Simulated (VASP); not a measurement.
# LiH: A learned difference between two levels of theory, by structures for the difference

LiH, Fm-3m (no. 225), 32 atoms in the cell. PBE, delta-learned machine-learned force field; PAW potentials Li, H (PBE set).

| Structures for the difference | Force error with the learned difference (meV/Å) | Force error of the base level alone (meV/Å) | Time for a frame with the difference (s) | Time for a frame at the target level (s) | Time (s) |
|---|---|---|---|---|---|
| 8 | 1.6 | 25.1 | 4.2 | 20.1 | 436 |
| 30 | 1.3 | 25.1 | 4.8 | 20.6 | 909 |

## Input of the first row

INCAR.step1:
```
SYSTEM = LiH
  PREC = Normal
  ENCUT = 330
  EDIFF = 1E-6
  ISMEAR = 0
  SIGMA = 0.05
  ALGO = Normal
  LREAL = Auto
  LASPH = .True.
  NELM = 80
  NELMIN = 4
  LWAVE = .False.
  LCHARG = .False.
  GGA = PE
  KPAR = 4
  IBRION = 11
  ISIF = 2
  NSW = 8
  ISYM = 0
```

INCAR.step2, as INCAR.step1 but for:
```
- GGA = PE
+ METAGGA = R2SCAN
+ LMIXTAU = .True.
```

INCAR.step3:
```
SYSTEM = LiH
  ML_LMLFF = .True.
  ML_MODE = select
  ML_ICRITERIA = 0
  ML_CTIFOR = 0.002
  LWAVE = .False.
  LCHARG = .False.
```

INCAR.step4:
```
SYSTEM = LiH
  ML_LMLFF = .True.
  ML_MODE = refit
  LWAVE = .False.
  LCHARG = .False.
```

INCAR.step7:
```
SYSTEM = LiH
  PREC = Normal
  ENCUT = 330
  EDIFF = 1E-6
  ISMEAR = 0
  SIGMA = 0.05
  ALGO = Normal
  LREAL = Auto
  LASPH = .True.
  NELM = 80
  NELMIN = 4
  LWAVE = .False.
  LCHARG = .False.
  GGA = PE
  KPAR = 4
  IBRION = 11
  ISIF = 2
  NSW = 8
  ISYM = 0
  ML_LMLFF = .True.
  ML_MODE = delta
  ML_OUTPUT_MODE = 1
```

KPOINTS.step1:
```
k-points
0
Monkhorst-Pack
  2 2 2
```

KPOINTS.step3:
```
k-points
0
Gamma
  1 1 1
```

POSCAR.fr.step1:
```
  0.913974938698    0.185699311731    0.715875046424
  0.966642207885    0.448814984906    0.484954055399
  0.949946135666    0.699875709925    0.241237901827
  0.193172544871    0.960803819791    0.747224653037
  0.973514396806    0.963048287640    0.992275632542
  0.213727283030    0.205182455997    0.495356282866
  0.205166068695    0.413522368113    0.223526890551
  0.463062991312    0.728461405359    0.739083962859
  0.210453026180    0.685847214765    0.987310868915
  0.447806438890    0.964251031757    0.493127279439
  0.503020960370    0.231319631230    0.251985279905
  0.706658770243    0.475471960251    0.711395423277
  0.473192012004    0.467459760092    0.994853156188
  0.723052284672    0.700117466859    0.482120421265
  0.659387331099    0.933321579084    0.235167584380
  0.722251362821    0.241397797630    0.990643385218
  0.449026617215    0.716724782915    0.247941615778
  0.461595423604    0.973927470072    0.005879638703
  0.450360207177    0.229362864938    0.729660896262
  0.744943656508    0.482812129205    0.273925831221
  0.463197627331    0.464066711676    0.443573837291
  0.682856669070    0.702922980238    0.991241124358
  0.691986854465    0.954721877767    0.705906886681
  0.960694250892    0.210558215289    0.225815411828
  0.699853291830    0.223277375180    0.500075856000
  0.931301800723    0.440783563103    0.940963972035
  0.948908763459    0.724393550237    0.743615556960
  0.183939168893    0.959944623605    0.245060893221
  0.940295733178    0.949413366305    0.480515423081
  0.179917700046    0.222643320334    0.975504494135
  0.229084012415    0.498233536241    0.750681292067
  0.219206504404    0.717282814537    0.508580058734

  0.952430515206    0.207310974819    0.762176669071
  0.954466175265    0.486412892842    0.493593129082
  0.968522772898    0.732126852885    0.270056409455
  0.226215235074    0.006706051138    0.801503680787
  0.995722544609    0.963672756393    0.045626242523
  0.243622228118    0.295259181257    0.568911907394
  0.226707511343    0.508343832043    0.263116315914
  0.468956975556    0.772545218298    0.780554075977
  0.232384231197    0.727406719059    0.003663633000
  0.487266151159    0.994507796988    0.506023763514
  0.459551650076    0.232288553014    0.289019534611
  0.710850568503    0.430091958201    0.747055223891
  0.473212626342    0.485275327839    0.030425657811
  0.726799924545    0.736679775759    0.512312915784
  0.738150079698    0.982808379002    0.277090885362
  0.718234499486    0.228387692793    0.003488930909
  0.503680625116    0.741915613004    0.269010322316
  0.454954637566    0.980346205522    0.037450997180
  0.506386547077    0.267818525975    0.807125346953
  0.677389747472    0.452505479993    0.273054701575
  0.476962307435    0.478415635628    0.541521189944
  0.732711295484    0.764227614270    0.048314569065
  0.735823000545    0.006420739128    0.798015547535
  0.951275385269    0.236809897010    0.291989802173
  0.675040463456    0.211962346938    0.502072260908
  0.989988302756    0.513381980349    0.062661364300
  0.989159720694    0.735474744028    0.751019880145
  0.207767480539    0.977416882424    0.303361870556
  0.995093702697    0.002517445270    0.547704051153
  0.216729949114    0.261023804490    0.066963502830
  0.215156482376    0.477302154544    0.789459519666
  0.266664051277    0.790161934450    0.553101705414

  0.965689406584    0.215026620967    0.830614966040
  0.970914951899    0.498314219220    0.650529515409
  0.929069689792    0.683146203269    0.366191650762
  0.221406379226    0.980959499610    0.887654699624
  0.967554047417    0.982060248603    0.064421019580
  0.232003032508    0.224164427304    0.632220215983
  0.210242932421    0.445967296034    0.361411666208
  0.459625245482    0.734310538368    0.848236868097
  0.231852916236    0.768469838553    0.168500779197
  0.431208287598    0.948726300048    0.614258215068
  0.472359344468    0.233343238394    0.382225562375
  0.733414965854    0.485566294640    0.863667850004
  0.440562221686    0.468399826583    0.116619866527
  0.682941192244    0.707907161347    0.598481376052
  0.699298251689    0.963230866127    0.343047630528
  0.729842268844    0.238332410039    0.109799843869
  0.389346506540    0.707521672223    0.344404208111
  0.476334245439    0.939674986064    0.108732617218
  0.456220803393    0.232674402048    0.883852543242
  0.708841516763    0.488098179506    0.362648668008
  0.464616252350    0.474666508713    0.609126716528
  0.706612801983    0.709548923444    0.125275263349
  0.679813639723    0.979490036102    0.838748524706
  0.952930155166    0.210855211353    0.357559778811
  0.724344941170    0.250675188030    0.614056912017
  0.999460632103    0.517528291209    0.130531848470
  0.946053172857    0.702939439251    0.842379508756
  0.185194302726    0.961577913828    0.358339944618
  0.993411280270    0.992029974060    0.636147474294
  0.210340551516    0.182388303274    0.114533341474
  0.206273774401    0.445186762683    0.878765726661
  0.213073037582    0.711714319532    0.628083539565

  0.855363934629    0.187616116938    0.813484665796
  0.849660975312    0.403390867216    0.546248469540
  0.901674865799    0.762294858635    0.354137597702
  0.076414087707    0.908636346000    0.842431209732
  0.904837796857    0.963447493876    0.080211586677
  0.140812226737    0.210141197064    0.605742846949
  0.096007255170    0.426119663427    0.326264561453
  0.393588700556    0.705686101647    0.852826493906
  0.136811443253    0.671996753012    0.074887143405
  0.330967026690    0.891484863736    0.567654532444
  0.371345786705    0.185668762682    0.356894984609
  0.632178729480    0.436139912792    0.852518873427
  0.358332450794    0.423486511232    0.103567729986
  0.643607834636    0.696901833907    0.612342138957
  0.598943083932    0.957432074006    0.335450526684
  0.615886153093    0.195711967463    0.095735915311
  0.330641122445    0.642022793738    0.319890225285
 [... further structures ...]
```

POSCAR.fr.step2:
```
  0.913974938698    0.185699311731    0.715875046424
  0.966642207885    0.448814984906    0.484954055399
  0.949946135666    0.699875709925    0.241237901827
  0.193172544871    0.960803819791    0.747224653037
  0.973514396806    0.963048287640    0.992275632542
  0.213727283030    0.205182455997    0.495356282866
  0.205166068695    0.413522368113    0.223526890551
  0.463062991312    0.728461405359    0.739083962859
  0.210453026180    0.685847214765    0.987310868915
  0.447806438890    0.964251031757    0.493127279439
  0.503020960370    0.231319631230    0.251985279905
  0.706658770243    0.475471960251    0.711395423277
  0.473192012004    0.467459760092    0.994853156188
  0.723052284672    0.700117466859    0.482120421265
  0.659387331099    0.933321579084    0.235167584380
  0.722251362821    0.241397797630    0.990643385218
  0.449026617215    0.716724782915    0.247941615778
  0.461595423604    0.973927470072    0.005879638703
  0.450360207177    0.229362864938    0.729660896262
  0.744943656508    0.482812129205    0.273925831221
  0.463197627331    0.464066711676    0.443573837291
  0.682856669070    0.702922980238    0.991241124358
  0.691986854465    0.954721877767    0.705906886681
  0.960694250892    0.210558215289    0.225815411828
  0.699853291830    0.223277375180    0.500075856000
  0.931301800723    0.440783563103    0.940963972035
  0.948908763459    0.724393550237    0.743615556960
  0.183939168893    0.959944623605    0.245060893221
  0.940295733178    0.949413366305    0.480515423081
  0.179917700046    0.222643320334    0.975504494135
  0.229084012415    0.498233536241    0.750681292067
  0.219206504404    0.717282814537    0.508580058734

  0.952430515206    0.207310974819    0.762176669071
  0.954466175265    0.486412892842    0.493593129082
  0.968522772898    0.732126852885    0.270056409455
  0.226215235074    0.006706051138    0.801503680787
  0.995722544609    0.963672756393    0.045626242523
  0.243622228118    0.295259181257    0.568911907394
  0.226707511343    0.508343832043    0.263116315914
  0.468956975556    0.772545218298    0.780554075977
  0.232384231197    0.727406719059    0.003663633000
  0.487266151159    0.994507796988    0.506023763514
  0.459551650076    0.232288553014    0.289019534611
  0.710850568503    0.430091958201    0.747055223891
  0.473212626342    0.485275327839    0.030425657811
  0.726799924545    0.736679775759    0.512312915784
  0.738150079698    0.982808379002    0.277090885362
  0.718234499486    0.228387692793    0.003488930909
  0.503680625116    0.741915613004    0.269010322316
  0.454954637566    0.980346205522    0.037450997180
  0.506386547077    0.267818525975    0.807125346953
  0.677389747472    0.452505479993    0.273054701575
  0.476962307435    0.478415635628    0.541521189944
  0.732711295484    0.764227614270    0.048314569065
  0.735823000545    0.006420739128    0.798015547535
  0.951275385269    0.236809897010    0.291989802173
  0.675040463456    0.211962346938    0.502072260908
  0.989988302756    0.513381980349    0.062661364300
  0.989159720694    0.735474744028    0.751019880145
  0.207767480539    0.977416882424    0.303361870556
  0.995093702697    0.002517445270    0.547704051153
  0.216729949114    0.261023804490    0.066963502830
  0.215156482376    0.477302154544    0.789459519666
  0.266664051277    0.790161934450    0.553101705414

  0.965689406584    0.215026620967    0.830614966040
  0.970914951899    0.498314219220    0.650529515409
  0.929069689792    0.683146203269    0.366191650762
  0.221406379226    0.980959499610    0.887654699624
  0.967554047417    0.982060248603    0.064421019580
  0.232003032508    0.224164427304    0.632220215983
  0.210242932421    0.445967296034    0.361411666208
  0.459625245482    0.734310538368    0.848236868097
  0.231852916236    0.768469838553    0.168500779197
  0.431208287598    0.948726300048    0.614258215068
  0.472359344468    0.233343238394    0.382225562375
  0.733414965854    0.485566294640    0.863667850004
  0.440562221686    0.468399826583    0.116619866527
  0.682941192244    0.707907161347    0.598481376052
  0.699298251689    0.963230866127    0.343047630528
  0.729842268844    0.238332410039    0.109799843869
  0.389346506540    0.707521672223    0.344404208111
  0.476334245439    0.939674986064    0.108732617218
  0.456220803393    0.232674402048    0.883852543242
  0.708841516763    0.488098179506    0.362648668008
  0.464616252350    0.474666508713    0.609126716528
  0.706612801983    0.709548923444    0.125275263349
  0.679813639723    0.979490036102    0.838748524706
  0.952930155166    0.210855211353    0.357559778811
  0.724344941170    0.250675188030    0.614056912017
  0.999460632103    0.517528291209    0.130531848470
  0.946053172857    0.702939439251    0.842379508756
  0.185194302726    0.961577913828    0.358339944618
  0.993411280270    0.992029974060    0.636147474294
  0.210340551516    0.182388303274    0.114533341474
  0.206273774401    0.445186762683    0.878765726661
  0.213073037582    0.711714319532    0.628083539565

  0.855363934629    0.187616116938    0.813484665796
  0.849660975312    0.403390867216    0.546248469540
  0.901674865799    0.762294858635    0.354137597702
  0.076414087707    0.908636346000    0.842431209732
  0.904837796857    0.963447493876    0.080211586677
  0.140812226737    0.210141197064    0.605742846949
  0.096007255170    0.426119663427    0.326264561453
  0.393588700556    0.705686101647    0.852826493906
  0.136811443253    0.671996753012    0.074887143405
  0.330967026690    0.891484863736    0.567654532444
  0.371345786705    0.185668762682    0.356894984609
  0.632178729480    0.436139912792    0.852518873427
  0.358332450794    0.423486511232    0.103567729986
  0.643607834636    0.696901833907    0.612342138957
  0.598943083932    0.957432074006    0.335450526684
  0.615886153093    0.195711967463    0.095735915311
  0.330641122445    0.642022793738    0.319890225285
 [... further structures ...]
```

6 further input files aren't shown.

Commands (each step's output is kept before the next begins):
```
cat potpaw_PBE.64/Li/POTCAR potpaw_PBE.64/H/POTCAR > POTCAR
# POSCAR.fr: 7 further structures after the one in POSCAR, taken evenly from ML_AB
cp INCAR.step1 INCAR
cp KPOINTS.step1 KPOINTS
cp POSCAR.step1 POSCAR
mpirun -np 4 vasp_std < POSCAR.fr > vasp.out
# POSCAR.fr: 7 further structures after the one in POSCAR, taken evenly from ML_AB
cp INCAR.step2 INCAR
mpirun -np 4 vasp_std < POSCAR.fr > vasp.out
# ML_AB written from the two interactive runs: energies, forces and stresses of the target level less those of the base level
cp INCAR.step3 INCAR
cp KPOINTS.step3 KPOINTS
cp POSCAR.step3 POSCAR
mpirun -np 4 vasp_gam > vasp.out
cp ML_ABN ML_AB
cp INCAR.step4 INCAR
mpirun -np 4 vasp_gam > vasp.out
# POSCAR.test: 7 further structures after the one in POSCAR, taken evenly from XDATCAR of a force-field run
cp INCAR.step1 INCAR
cp KPOINTS.step1 KPOINTS
cp POSCAR.step5 POSCAR
mpirun -np 4 vasp_std < POSCAR.test > vasp.out
# POSCAR.test: 7 further structures after the one in POSCAR, taken evenly from XDATCAR of a force-field run
cp INCAR.step2 INCAR
mpirun -np 4 vasp_std < POSCAR.test > vasp.out
cp ML_FFN ML_FF
# POSCAR.test: 7 further structures after the one in POSCAR, taken evenly from XDATCAR of a force-field run
cp INCAR.step7 INCAR
mpirun -np 4 vasp_std < POSCAR.test > vasp.out
```

Changes of the last row against the first:
```
(steps 1 and 2)
- NSW = 8
+ NSW = 30
```

VASP 6.6.1 took 436 s on 4 cores (Intel Xeon 6975P-C (Granite Rapids)), a shared host.
